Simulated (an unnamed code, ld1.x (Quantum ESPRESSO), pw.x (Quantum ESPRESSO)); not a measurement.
# Mo (Z = 42): does the TM potential hold in the solid?

ld1.x (Quantum ESPRESSO) 7.5 input, shortened:

```
&input
   title='Mo', zed=42., rel=1, dft='PBESOL', iswitch=3,
   config='[Kr] 4d5 5s1 5p0'
 /
 &inputp
   pseudotype=2, tm=.true., lloc=0,
   nlcc=.true.
 /
3
5P  2  1   0.00   0.00  3.30  3.30  0.0
4D  3  2   5.00   0.00  1.90  1.90  0.0
5S  1  0   1.00   0.00  2.80  2.80  0.0
 &test
   configts(1)='4d5 5s1 5p0'
 /
```

Crystal test: fcc Mo in pw.x 7.5, no spin, 14³ k-points, Fermi–Dirac smearing 0.01 Ry, cutoffs 60/240 Ry. The reference is all-electron LAPW (unnamed code) with the same functional, mesh and smearing; V0 and B0 come from Birch–Murnaghan fits to the pressures at five volumes. Errors are pseudo minus all-electron; Δ is the rms difference of the E(V) curves that follow from these fits, minima aligned, over ±6 % about the mean V0. Mesh and smearing are coarse, so the numbers serve the comparison and aren't converged zero-temperature values; the lattice is a test structure that the element need not adopt.

```json
{"V (Å³/atom)": "14.770", "P all-electron (GPa)": "14.63", "P pseudo (GPa)": "31.18"}
{"V (Å³/atom)": "15.158", "P all-electron (GPa)": "6.95", "P pseudo (GPa)": "21.90"}
{"V (Å³/atom)": "15.547", "P all-electron (GPa)": "0.18", "P pseudo (GPa)": "13.71"}
{"V (Å³/atom)": "15.936", "P all-electron (GPa)": "-5.80", "P pseudo (GPa)": "6.49"}
{"V (Å³/atom)": "16.324", "P all-electron (GPa)": "-11.08", "P pseudo (GPa)": "0.11"}
```

All-electron: a0 = 3.963 Å (V0 = 15.56 Å³/atom), B0 = 253.7 GPa.

Pseudopotential: mean pressure error (GPa): +13.70. The pressure does not cross zero within the volumes sampled, so no fit is given. The largest radius (3.30 bohr) exceeds half the bond length (2.65 bohr), so the spheres overlap, which is one possible source of error among others. This is a poor potential for the solid.

Question: At the middle volume, how do free energy and pressure move when the wave cutoff is lowered (ecutrho kept at four times it)?

Answer:

```tsv
cutoff (Ry)	shift of F (meV/atom)	shift of P (GPa)
27	+1587.7	-63.37
36	+198.9	-12.91
48	+2.6	-0.29
```

The run at the middle volume (104 k-points, 7 iterations) took about 8.2 s on one core of a shared host (Neoverse-V2, 96 threads, 742 GiB, load 46).
